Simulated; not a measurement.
CsAg₃: from a trial structure to a relaxed crystal

Level of theory: DFT PBE, scalar-relativistic, plane waves, PAW. Cutoff 420 eV, Γ-centred k mesh, Gaussian smearing, no spin polarisation in the final step.

This is the end of a relaxation of cell and atoms.

```yaml
crystal:
  lattice:
    - [0.00000, 3.90562, 3.90562]
    - [3.90562, 0.00000, 3.90562]
    - [3.90562, 3.90562, 0.00000]
  atoms:
    - { symbol: Cs, position: [0.00000, 0.00000, 0.00000] }
    - { symbol: Ag, position: [0.50000, 0.50000, 0.50000] }
    - { symbol: Ag, position: [0.25000, 0.25000, 0.25000] }
    - { symbol: Ag, position: [0.75000, 0.75000, 0.75000] }
```

Formation energies are uncorrected and refer to the elements' standard structures at the same level.

Problem. What space group does it have?

Solution. Fm-3m (No. 225). Conventional cell: a = 7.811 Å. Cs is coordinated by 8 Ag at 3.38 Å and 6 Ag at 3.91 Å; Ag on Wyckoff site b (1 atom of the primitive cell) is coordinated by 8 Ag at 3.38 Å and 6 Cs at 3.91 Å; Ag on Wyckoff site c (2 atoms of the primitive cell) has 4 Ag at 3.38 Å, 4 Cs at 3.38 Å and 6 Ag at 3.91 Å.

Problem. How far does it lie from the elements in energy?

Solution. 0.52 eV/atom.

Problem. Is it a metal?

Solution. Yes, bands cross the Fermi level on the 10×10×10 mesh.

The final run used a 10×10×10 mesh on its 4-atom cell and 0.10 eV smearing. The k mesh leaves about 4 meV/atom of noise in metals. The cell came from a trial start, so CsAg₃ may not exist in this structure.

Cost: 2 runs of about 0.82 core-minutes in all, on Arm Neoverse V1 (shared hosts).